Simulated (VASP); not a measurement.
Runs of VASP 6.6.1 on CuO. The structure is hexagonal, space group P-6m2 (No. 187). Conventional cell: a = 2.836 Å, b = 2.836 Å, c = 2.768 Å, α = 90.00°, β = 90.00°, γ = 120.00°. Cu (site symmetry -6m2) has 6 O at 2.14 Å as nearest neighbours. Around O (site symmetry -6m2) lie 6 Cu at 2.14 Å. Measurements of this composition are mostly on another form, of space group No. 15.

```csv
task,level,cell,k mesh,cutoff (eV),optimiser,gap on the mesh (eV),pressure (GPa),relaxed volume (Å³/atom)
relaxation of the atoms,r2SCAN,"atoms relaxed from: atoms moved at random, drawn with an rms of 0.02 Å",8 × 8 × 7,520,vasp,none,-1.2,-
relaxation of cell and atoms,r2SCAN+rVV10,relaxed,11 × 11 × 10,600,-,none,0.0,9.23
relaxation of cell and atoms,revTPSS,relaxed,11 × 11 × 10,600,-,none,0.2,9.36
relaxation of cell and atoms,r2SCAN,relaxed,11 × 11 × 10,600,-,none,0.0,(a)
```

Alike in all rows: potentials or basis VASP PAW PBE potentials, release 64 (Cu, O); no spin polarisation; smearing gaussian 0.05 eV.

**Question.** Estimate the missing entries.

**Answer.** (a) 9.32.

Caveats: the PAW data sets were made with another functional, which shifts forces and pressure a little; an odd number of electrons without spin polarisation forces a metal; a magnetic or distorted state may lie lower; the run has no spin polarisation; semilocal functionals often make such compounds metallic where correlation or magnetic order opens a gap, which also shifts bond lengths.

A gap of «none» marks a metal or a gap under the smearing width.

Run times: 4 timed runs behind this (inputs of 2 atoms) needed 3.7 to 36 min of wall time each, on one MPI rank of Intel Xeon Platinum 8488C (Sapphire Rapids). Of these: r2SCAN cell relaxation, 3.7 min; revTPSS cell relaxation, 4.3 min; r2SCAN relaxation, 36 min. Each time covers all that its run computed. The hosts were shared, so the times are rough.
